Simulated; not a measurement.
An input:

```yaml
crystal:
  lattice:
    - [2.1071951087, 0.0, 0.0]
    - [-1.0535975543, 1.8248844949, 0.0]
    - [0.0, 0.0, 3.4410496125]
  atoms:
    - { symbol: C, position: [0.3333333333, 0.6666666667, 0.25] }
    - { symbol: C, position: [0.6666666667, 0.3333333333, 0.75] }
hamiltonian:
  xc: revpbe
  pseudopotentials:
    kind: paw
    paw:
      C: "pseudopotentials/C.paw"
basis:
  ecutwfc: 420
  fft_grid_basis: typed
kpoints:
  mp_grid: { grid: [17, 17, 9], shift: [0, 0, 0] }
magnetization:
  spin_polarized: false
scf:
  occupations: { method: fermi_dirac, width: 0.1 }
relax:
  max_steps: 60
  f_tol: 0.01
  cell: {}
output:
  write_density: true
  write_potential: true
  elf: true
  volumetric_format: npy
```

and its output:

```
Engine: dft, x86_64-unknown-linux-gnu
Pseudopotentials: kind: paw
Pseudopotential: C, paw, valence charge 4, recommended cutoff 420 eV (normal) 
Functional definition: revPBE
  parameter kappa = 1.245
  parameter beta = 0.06672455060314922
  exchange = pbe_x(kappa = kappa, mu = beta*pi^2/3)
  correlation = pbe_c(beta = beta)
Crystal: 2 atoms, lattice volume = 13.232 Å³
Basis set: ecut = 420 eV, 263 PW (Γ), exchange–correlation on 30×30×48 points (8 copies of the dense FFT grid, shifted against one another)
Bands: 8, of which v1, the nominal top of the filled ones, is band 4 counted from 1 (3 counted from 0)
Symmetry: 24 space group operations
Space group: P63/mmc (ITA 194), of the structure as read, at distance tolerance 2.4e-5 Å
k-points: 165 of 2601
Non-local potential: C, projectors of the file, l = 0: 2, l = 1: 2, l = 2: 1
PAW form: soft (Blöchl's): semilocal exchange-correlation on the pseudo side does not see the compensation charge
PAW frozen core: C, regenerated for the run's functional, and the local potential with it (the file was generated under x = pbe(κ = 0.804, μ = 0.2195149727645171), c = pbe(β = 0.06672455060314922))
PAW one-centre angular grid: C, 110 points (default); XC on 64 Gauss nodes
Initial density: superposition of atomic densities (neutral atoms: chi_scale 0, normalization atom), corrected by the library's trained network
Initial wavefunctions: pseudopotential atomic-orbital guess
Functional: x = revpbe(κ = 1.245, μ = 0.2195149727645171), c = pbe(β = 0.06672455060314922)
SCF iter   1: F=—  HF=-494.784864 eV  |F-HF|=—  |Δ(HF+E_count)|=         —  Δρ=7.13e-3  dr2=3.03e-3  ethr=1.77e-3  ⟨swp⟩=4.4  Hψ=8491  notcnv=0
SCF iter   2: F=—  HF=-494.784625 eV  |F-HF|=—  |Δ(HF+E_count)|=   2.39e-4  Δρ=4.03e-3  dr2=9.81e-4  ethr=3.79e-5  ⟨swp⟩=1.0  Hψ=2640  notcnv=0
SCF iter   3: F=—  HF=-494.784578 eV  |F-HF|=—  |Δ(HF+E_count)|=   4.68e-5  Δρ=1.51e-4  dr2=1.33e-6  ethr=1.23e-5  ⟨swp⟩=2.3  Hψ=1959  notcnv=0
SCF iter   4: F=—  HF=-494.784603 eV  |F-HF|=—  |Δ(HF+E_count)|=   2.52e-5  Δρ=2.78e-5  dr2=4.89e-8  ethr=1.66e-8  ⟨swp⟩=2.3  Hψ=1915  notcnv=0
iter 5 did not close the SCF: its close was put off for the readings that it lacked (scf_convergence_deferred on its scf_iter line)
SCF iter   5: F=-494.784603 eV  HF=-494.784603 eV  |F-HF|=1.11e-10  |Δ(HF+E_count)|=   1.12e-8  Δρ=2.34e-6  dr2=3.42e-10  ethr=6.11e-10  ⟨swp⟩=2.0  Hψ=1951  notcnv=0
SCF iter   6: F=-494.784603 eV  HF=-494.784603 eV  |F-HF|=5.68e-13  |Δ(HF+E_count)|=  6.88e-11  Δρ=1.25e-7  dr2=6.30e-13  ethr=4.27e-12  ⟨swp⟩=3.0  Hψ=5225  notcnv=0
SCF 1 converged in 6 iterations: F = -494.784603 eV  dr2 = 6.30e-13
...
SCF iter   6: F=—  HF=-495.965543 eV  |F-HF|=—  |Δ(HF+E_count)|=   1.00e-9  Δρ=2.04e-7  dr2=3.02e-11  ethr=3.46e-11  ⟨swp⟩=2.4  Hψ=1979  notcnv=0
SCF iter   7: F=-495.965543 eV  HF=-495.965543 eV  |F-HF|=1.14e-13  |Δ(HF+E_count)|=  1.00e-11  Δρ=1.32e-8  dr2=8.93e-14  ethr=1.00e-12  ⟨swp⟩=5.5  Hψ=4842  notcnv=0
SCF 60 converged in 7 iterations: F = -495.965543 eV  dr2 = 8.93e-14
relax step  60: F+E_penalty+E_count = -495.96554336 eV  Δ(F+E_penalty+E_count) = +7.262e-4 eV  max|allowed force component| = 1.327e-20 eV/Å  Δτ_max = 0.0000 Å  P = +0.010 GPa  Ω = 24.166 Å³  energy of the carried Pulay correction = -1.339e-3 eV  (7 SCF iters, accepted)
Step failed. What follows is not a result of the run: it is the report of the last solve that finished, which converged after 7 SCF iterations.
Free energy (F): -495.965543 eV
Harris-Foulkes:  -495.965543 eV  (|F-HF|=1.14e-13)
Internal energy: -495.944138 eV  (E = F + TS)
E sigma→0 (E₀):  -495.954841 eV
Entropy (-TS):   -0.021405 eV (-10.703 meV/atom)
Fermi energy:    4.649297 eV
--- Per-component energies (eV) ---
  E_band       = -34.318586
  E_kinetic    = 170.131474
  E_local      = -470.179479  (includes V_loc(G=0)·N_el)
  E_nonlocal   = 53.025486
  E_hartree    = 169.468343
  E_xc         = -94.027051
  E_vxc        = -116.239772  (∫ρ·V_xc dr)
  E_paw        = -198.003734  (= ΣΔE_a)
  E_vpaw       = -9.992998  (= ΣTr[D̂ρ^β])
  E_aug_tail   = 0.000009  (compensation charges beyond the density's cutoff)
  E_ewald      = -126.335851
  E_core_change = -0.023335  (= ΣΔE_core)
  E_smearing   = -0.021405  (= −TS)
  E_closure    = 0.000000  (closes the sum)
  Σ components = -495.965543   (vs F -495.965543, Δ=0.00e0)
--- Forces (eV/Å), atoms counted from 1 ---
  atom   1  C      0.00000000    -0.00000000    -0.00000000
  atom   2  C     -0.00000000     0.00000000     0.00000000
  max |Σ_I F_I| component: 0.00e0 eV/Å
--- Stress (GPa, compression-positive) ---
       -0.524158       0.000000      -0.000000
        0.000000      -0.524158       0.000000
       -0.000000       0.000000      -0.370618
  P = ⅓ Tr σ = -0.4730 GPa (-4.730 kbar)
--- Band table (eV; the first three rows and the last of 165) ---
  k-point 0: bands = ["-16.3776", "-16.3670", "-3.7531", "-3.5303", "7.5836", "10.4363", "12.8238", "18.9869"]
  k-point 1: bands = ["-16.3773", "-16.3673", "-3.7459", "-3.5371", "7.6351", "10.2301", "13.0890", "18.7231"]
  k-point 2: bands = ["-16.3763", "-16.3682", "-3.7274", "-3.5571", "7.7878", "9.7777", "13.7157", "18.0638"]
  k-point 164: bands = ["-2.2590", "-2.2586", "-0.2152", "-0.2151", "4.9108", "4.9109", "8.9819", "8.9840"]
End of that report.
Error: variable-cell relaxation did not converge after 60 `relax_step` rows, as none of its last 7 fresh-basis SCF(s) at a relaxed cell met both thresholds with a finite energy. The last misses `relax.cell.stress_tol`: largest allowed force component 1.36e-20 eV/Å (`relax.f_tol` 1.00e-2 eV/Å), stress off the target on the free part of the cell 3.01e-1 GPa (`relax.cell.stress_tol` 5.00e-2 GPa), F+E_penalty+E_count -495.96626958 eV. The closest is row 59, whose structure comes with this error. Larger ratio of force or stress to its threshold at each such SCF whose figures are numbers: 730.248, 159.384, 66.783, 27.968, 14.915, 9.148, 6.029. The dense FFT grid had 15×15×24 points at the cell where the steps before the first such SCF started and, at each such SCF in turn, 12×12×36, 12×12×45, 12×12×48, 12×12×54, 12×12×60, 12×12×60, 12×12×64, so 6 of them had another grid than the one listed just before. After the last such SCF `relax.max_steps` ran out. If the threshold ratios fall while the rows' cell is stable, continue in a new run from this error's structure with a larger `relax.max_steps`. Ratios that fall only as the cell collapses won't converge, and for ratios that don't fall see `relax.cell`. Where this run's directory can be resumed (`checkpoint.write`), a resume goes on for up to `relax.max_steps` more
  cell:  # Å, volume = 23.7264 Å³
    - [1.7285519353623566, -2.3680293895222196e-11, 1.4163979551627932e-31]
    - [-0.8642759676606706, 1.4969698877963977, -2.810293140306403e-31]
    - [1.9263140874993988e-31, -4.322415319731982e-31, 9.16932227563424]
  atoms:
    - { symbol: C, position: [0.3333333333333333, 0.6666666666666666, 0.25] }
    - { symbol: C, position: [0.6666666666666667, 0.33333333333333326, 0.75] }
```

The calculation stopped without meeting its thresholds.

Cost: the revPBE relaxation behind this (2 atoms in its input) lasted 27 s of wall time on 2 threads (processor not recorded). The program was a development build.
